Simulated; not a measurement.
**HgO: one input, then a changed one**

The structure comes from a relaxation in the same program, started in the rocksalt type. Whether it is a known phase or the ground state wasn't checked. The listed cell was then made from it by scaling, straining or moving an atom.

First run: DFT, r2SCAN, all-electron LAPW, scalar-relativistic.

Command: `dft run input.yaml --threads 1 --pin off --max-ram 2048MiB --backend cpu --events-out ev --progress --plain --runs-dir out` The run took 30 s on 1 thread of Intel(R) Xeon(R) Platinum 8259CL CPU @ 2.50GHz (Skylake/Cascade Lake) (shared host).

```yaml
crystal:
  lattice:
    - [0.0, 2.4933246233, 2.4933246233]
    - [2.4933246233, 0.0, 2.4933246233]
    - [2.4933246233, 2.4933246233, 0.0]
  atoms:
    - { symbol: Hg, position: [0.0, 0.0, 0.0] }
    - { symbol: O, position: [0.5, 0.5, 0.5] }
kpoints:
  mp_grid: { grid: [13, 13, 13] }
scf:
  occupations: { method: fermi_dirac, width: 0.05 }
hamiltonian:
  xc: r2scan
  pseudopotentials: { kind: all_electron, lapw: { basis_error: 0.0005 } }
output:
  forces: true
  stress: true
  eigenvalues: true
```

Result: converged; pressure -8.71 GPa; no gap on the k mesh; 8 SCF iterations.

No spin–orbit coupling, which matters for the heavy atoms here.

A second run of a changed input logged this at its end:

```
   |
11 | scf:
12 |   occupations: { method: fermi_dirac, width: 0.05 }
13 |   max_iter: "yes please"
   |             ^ invalid u64
14 | hamiltonian:
15 |   xc: r2scan
   |
```

Question: What was wrong with the input?

Answer: A value of the wrong type, by this change (others could give a like log):
```diff
@@ -11,4 +11,5 @@
 scf:
   occupations: { method: fermi_dirac, width: 0.05 }
+  max_iter: "yes please"
 hamiltonian:
   xc: r2scan
```
